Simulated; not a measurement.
Ribbons are cut from the relaxed BAs monolayer (P-6m2, bond 1.95 Å, gap on the mesh 0.76 eV); N counts dimer lines (armchair) or zigzag chains, and the edge energy is per length, the mean of both edges over the sheet. Caps count from half an H2 molecule.

Theory: DFT PBE, scalar-relativistic, plane waves, PAW.

Cutoff 420 eV; k points 1×1×16 on the computed 12-atom cell (Γ-centred); Gaussian smearing, width 0.05 eV; no spin polarisation.

Start (zigzag, N = 5 with H caps):

```xyz
12
Lattice="24.4000 0.0000 0.0000 0.0000 9.3000 0.0000 0.0000 0.0000 3.3842" Properties=species:S:1:pos:R:3 pbc="T T T"
B     6.9919    4.6500    1.6921
B     9.9227    4.6500    0.0000
B    12.8535    4.6500    1.6921
B    15.7842    4.6500    0.0000
B    18.7150    4.6500    1.6921
As    6.0150    4.6500    0.0000
As    8.9458    4.6500    1.6921
As   11.8765    4.6500    0.0000
As   14.8073    4.6500    1.6921
As   17.7381    4.6500    0.0000
H    19.9050    4.6500    1.6921
H     4.4950    4.6500    0.0000
```

**Question.** Relax it.

**Answer.** The free energy falls by 3 meV/atom.

- edge energy (eV/Å): 0.074
- period (Å): 3.389
- gap on the mesh (eV): 1.05

Relaxed structure:
```xyz
12
Lattice="24.4000 0.0000 0.0000 0.0000 9.3000 0.0000 0.0000 0.0000 3.3890" Properties=species:S:1:pos:R:3 pbc="T T T"
B     6.9736    4.6500    1.6945
B     9.9056    4.6500    0.0000
B    12.8367    4.6500    1.6945
B    15.7717    4.6500    0.0000
B    18.7042    4.6500    1.6945
As    6.0636    4.6500    0.0000
As    8.9391    4.6500    1.6945
As   11.8631    4.6500    0.0000
As   14.7945    4.6500    1.6945
As   17.7368    4.6500    0.0000
H    19.8981    4.6500    1.6945
H     4.5629    4.6500    0.0000
```

Edges run without spin may have a lower magnetic state.

The run took 52 s on 4 threads of Intel(R) Xeon(R) Platinum 8375C CPU @ 2.90GHz (Ice Lake) (shared host), peak memory 1.5 GiB.